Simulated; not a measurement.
# In started on a Na site in rocksalt NaF, 64 atoms, charge 0

All numbers come from an electronic-structure code (PAW, plane waves, no spin–orbit coupling) at the single k point (¼, ¼, ¼) without its symmetry partners. The atoms were relaxed with PBEsol in a fixed cell; other functionals are single points on those atoms unless said otherwise. The valence top and gap of the host come from its small cell on a dense mesh, with the band extrema sought between the mesh points, lined up by the mean potential, PBEsol gap 6.20 eV, HSE06 gap 8.50 eV.

Cell: a = 9.260 Å, b = 9.260 Å, c = 9.260 Å, α = 90.00°, β = 90.00°, γ = 90.00°.

Nearest atoms after relaxation, from the placed atom (for vacancies from the middle of the vacant sites): F at 2.48 Å, F at 2.48 Å, F at 2.48 Å, F at 2.48 Å, F at 2.48 Å, F at 2.48 Å, Na at 3.31 Å, Na at 3.32 Å.

Chemical potentials μ are those of reference phases of the elements at zero temperature by the same functional (the usual solids, diamond for C, grey Sn, and the molecules H2, N2, O2, F2, Cl2, Br2 and S8).

```
functional  E(defect) − E(host) − Σ nμ + q·E_VBM (eV)  monopole (eV)  alignment (eV)  formation energy at E_F = VBM (eV)  moment (μB)             wall time, shared host
    PBEsol                                       3.15           0.00            0.00                                3.15  0 (no spin)  9.2 s on NVIDIA H100 (relaxation)
```

Estimate the formation energy and moment that HSE06 gives on these atoms.

3.61 eV at E_F = VBM, moment 0 (no spin).

HSE06 one-electron levels near the gap (the ten most localised at most), from the host's valence top:

```csv
level (eV),spin,filling,atoms sharing it,element of the atom with most weight
4.53,both,2.00,4.0,In
```

All elements are taken at their own reference at once; growth conditions shift these energies, within the limits that competing phases set.

One k point and a cell of this size can leave errors of several tenths of an eV in such numbers.
